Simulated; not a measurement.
**Relaxing Li3Sb in the D03 type**

First guess:

```
CELL_PARAMETERS angstrom
0.00000 3.16595 3.16595
3.16595 0.00000 3.16595
3.16595 3.16595 0.00000
ATOMIC_POSITIONS crystal
Sb 0.00000 0.00000 0.00000
Li 0.50000 0.50000 0.50000
Li 0.25000 0.25000 0.25000
Li 0.75000 0.75000 0.75000
```

Computed with an electronic-structure code, DFT, PBE, PAW with the program's default frozen-core files, scalar-relativistic.

Cell and atoms relax within the symmetry of the start on a 11×11×11 k mesh with 0.05 eV Fermi–Dirac smearing.

The start is built from a prototype, known or not as a phase of this compound; the cutoff is 420 eV.

Spin–orbit coupling is left out, though it moves levels of the heavy atoms by tenths of an eV or more.

Task: What is the pressure of the first guess?

Result: 4.01 GPa.

Task: What does it relax to?

Result: a = 6.550 Å, b = 6.550 Å, c = 6.550 Å, α = 90.00°, β = 90.00°, γ = 90.00° (conventional cell), 17.56 Å³ per atom:
```xyz
4
Lattice="0.0000 3.2749 3.2749 3.2749 0.0000 3.2749 3.2749 3.2749 0.0000" Properties=species:S:1:pos:R:3 pbc="T T T"
Sb    0.0000    0.0000    0.0000
Li    3.2749    3.2749    3.2749
Li    1.6375    1.6375    1.6375
Li    4.9124    4.9124    4.9124
```

Task: How much energy does the relaxation release?

Result: 20 meV/atom.

The run behind this (4 atoms in its input) took 16 s of wall time on one thread of Arm Neoverse V1. Command: `dft run input.yaml --threads 1 --pin off --max-ram 3072MiB --backend cpu --events-out ev --progress --plain --runs-dir out`. The host was shared with other jobs. The program was a development build.
